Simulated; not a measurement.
# Cs₂MoS₄ in 8 trial structures

Cs₂MoS₄ was placed in 8 structures, borrowed from other compounds or built from prototypes, and relaxed with PBEsol and then r2SCAN+rVV10 in a PAW code, symmetry kept. Energies are static, from a final single point; gaps are the least over its mesh and special points. Simulated, non-magnetic, generated structures, which need not be known phases.

```json
{"start": "K2PdCl4 type (No. 123)", "ends in": "P4/mmm", "volume (Å³/atom)": "36.85", "energy, r2SCAN+rVV10 (meV/atom)": "573", "gap, r2SCAN+rVV10 (eV)": "metal", "shaken (PBEsol)": "falls 506 meV"}
{"start": "K2MgH4 type (No. 139)", "ends in": "I4/mmm", "volume (Å³/atom)": "28.21", "energy, r2SCAN+rVV10 (meV/atom)": "249", "gap, r2SCAN+rVV10 (eV)": "metal", "shaken (PBEsol)": "falls 191 meV"}
{"start": "Cu2HgI4 type (No. 111)", "ends in": "P-42m", "volume (Å³/atom)": "52.01", "energy, r2SCAN+rVV10 (meV/atom)": "129", "gap, r2SCAN+rVV10 (eV)": "2.12", "shaken (PBEsol)": "falls 93 meV"}
{"start": "Al2ZnS4 type (No. 82)", "ends in": "I-4", "volume (Å³/atom)": "33.58", "energy, r2SCAN+rVV10 (meV/atom)": "0", "gap, r2SCAN+rVV10 (eV)": "1.92", "shaken (PBEsol)": "falls 25 meV"}
{"start": "Li2VF4 type (No. 139)", "ends in": "I4/mmm", "volume (Å³/atom)": "30.94", "energy, r2SCAN+rVV10 (meV/atom)": "688", "gap, r2SCAN+rVV10 (eV)": "metal", "shaken (PBEsol)": "not tested"}
{"start": "Cu2HgI4 type (No. 121)", "ends in": "I-42m", "volume (Å³/atom)": "49.92", "energy, r2SCAN+rVV10 (meV/atom)": "103", "gap, r2SCAN+rVV10 (eV)": "2.26", "shaken (PBEsol)": "falls 82 meV"}
{"start": "Al2ZnSe4 type (No. 6)", "ends in": "Pm", "volume (Å³/atom)": "32.48", "energy, r2SCAN+rVV10 (meV/atom)": "377", "gap, r2SCAN+rVV10 (eV)": "0.27", "shaken (PBEsol)": "falls 33 meV"}
{"start": "Ti2NiS4 type (No. 12)", "ends in": "C2/m", "volume (Å³/atom)": "26.57", "energy, r2SCAN+rVV10 (meV/atom)": "227", "gap, r2SCAN+rVV10 (eV)": "0.43", "shaken (PBEsol)": "returns (7 atoms)"}
```
Energies count from the lowest cell; the last column tells what a randomly displaced small cell does when relaxed without symmetry, which tests only the distortions that fit it.

Of the symmetric cells the lowest is the one started from Al2ZnS4 type (No. 82), which ends in I-4 (No. 82), 103 meV an atom below the next (Cu2HgI4 type (No. 121)). With PBEsol alone and the shaken cells counted, the lowest of the cells computed is the shaken one from Cu2HgI4 type (No. 121) (Imm2), about 40 meV an atom below the lowest symmetric cell, that from Al2ZnS4 type (No. 82). Other structures, not tried here, could lie lower.

The cells shaken are PBEsol's, whose volumes can differ from those tabled by ten per cent. The falls are PBEsol's, in meV an atom on the shaken cell's own mesh; a cell that falls isn't a minimum, and its place in the table may change once it distorts.

The cells in order of energy (the first three):
- Al2ZnS4 type (No. 82): I-4, 33.58 Å³ an atom. Around Cs lie 8 S at 3.55–3.79 Å; around Cs lie 8 S at 3.47–4.04 Å; around Mo lie 4 S at 2.19 Å; around S lie 1 Mo at 2.19 Å and 4 Cs at 3.47–4.04 Å.
- Cu2HgI4 type (No. 121): I-42m, 49.92 Å³ an atom. Cs is surrounded by 4 S at 3.41 Å; Mo is surrounded by 4 S at 2.19 Å; S is surrounded by 1 Mo at 2.19 Å and 2 Cs at 3.41 Å.
- Cu2HgI4 type (No. 111): P-42m, 52.01 Å³ an atom. Around Cs lie 4 S at 3.41 Å; around Mo lie 4 S at 2.19 Å; around S lie 1 Mo at 2.19 Å and 2 Cs at 3.41 Å.

The lowest symmetric cell:
```xyz
7
Lattice="-3.7035 3.7035 4.2851 3.7035 -3.7035 4.2851 3.7035 3.7035 -4.2851" Properties=species:S:1:pos:R:3 pbc="T T T"
Cs    0.0000    0.0000    4.2851
Cs    3.7035    0.0000    2.1426
Mo    0.0000    0.0000    0.0000
S     1.6346    0.7761   -1.2349
S     2.0689    2.9273    3.0503
S     6.6308    1.6346    1.2349
S    -2.9273    2.0689    5.5200
```

The runs are scalar-relativistic, without spin-orbit coupling.

For some runs the program warns that the potential is rough where the density is thin, which bears on the empty states there.

Wall time of the runs with 7 atoms in the input: r2SCAN+rVV10 single point (8 runs), 12 to 41 s each; r2SCAN+rVV10 relaxation (8 runs), 44 s to 3.8 min each; PBEsol relaxation (15 runs), 18 s to 5.6 min each. They ran on 4 threads of various Arm Neoverse and Intel Xeon processors. Launch command: `dft run input.yaml --threads 4 --pin off --max-ram 4608MiB --backend cpu --events-out ev --progress --plain --runs-dir out`. Each time covers all that its run computed. The hosts were shared with other jobs. The program was a development build.
